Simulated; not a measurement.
# TiBr3 (Cmmm) at 2 levels of theory

One geometry, relaxed with PBE; plane waves with PAW potentials, scalar-relativistic. Collinear spin, ending at 1.0 μB a primitive cell. Gaps are the least over mesh and band path; pressure is positive in compression.

```cif
data_structure
_symmetry_space_group_name_H-M 'Cmmm'
_symmetry_Int_Tables_number 65
_cell_length_a 5.1338
_cell_length_b 14.5636
_cell_length_c 3.6686
_cell_angle_alpha 90.000
_cell_angle_beta 90.000
_cell_angle_gamma 90.000
_cell_volume 274.29
loop_
_atom_site_label
_atom_site_type_symbol
_atom_site_symmetry_multiplicity
_atom_site_Wyckoff_symbol
_atom_site_fract_x
_atom_site_fract_y
_atom_site_fract_z
_atom_site_occupancy
Ti1 Ti 2 d 0.00000 0.00000 0.50000 1
Br1 Br 4 i 0.50000 0.37412 0.00000 1
Br2 Br 2 c 0.50000 0.00000 0.50000 1
```

```json
{"level": "PBE", "cutoff (eV)": "420", "k mesh": "10×10×12", "gap (eV)": "0", "pressure (GPa)": "0.0", "largest moment (μB)": "0.83"}
```

**Question.** What comes out on the same cell with r2SCAN?

**Answer.**
```
 level  cutoff (eV)    k mesh  gap (eV)  pressure (GPa)  largest moment (μB)
r2SCAN          500  10×10×12      0.15             0.0                 0.87
```

The state reached may not be the lowest one. The cell holds layers, chains or molecules and no dispersion correction was added, so their binding is poorly described.

The cell was found from a structure generator's guess, not taken from experiment.

Time and hardware: 3 of the runs behind this (inputs of 4 atoms) took 34 s to 8.2 min of wall time each, on 4 threads of Intel Xeon 6975P-C (Granite Rapids). Of these: PBE cell relaxation, 34 s; r2SCAN single point, 8.2 min. This isn't a like-for-like benchmark. The hosts were shared, so the times are rough. The program was a development build.
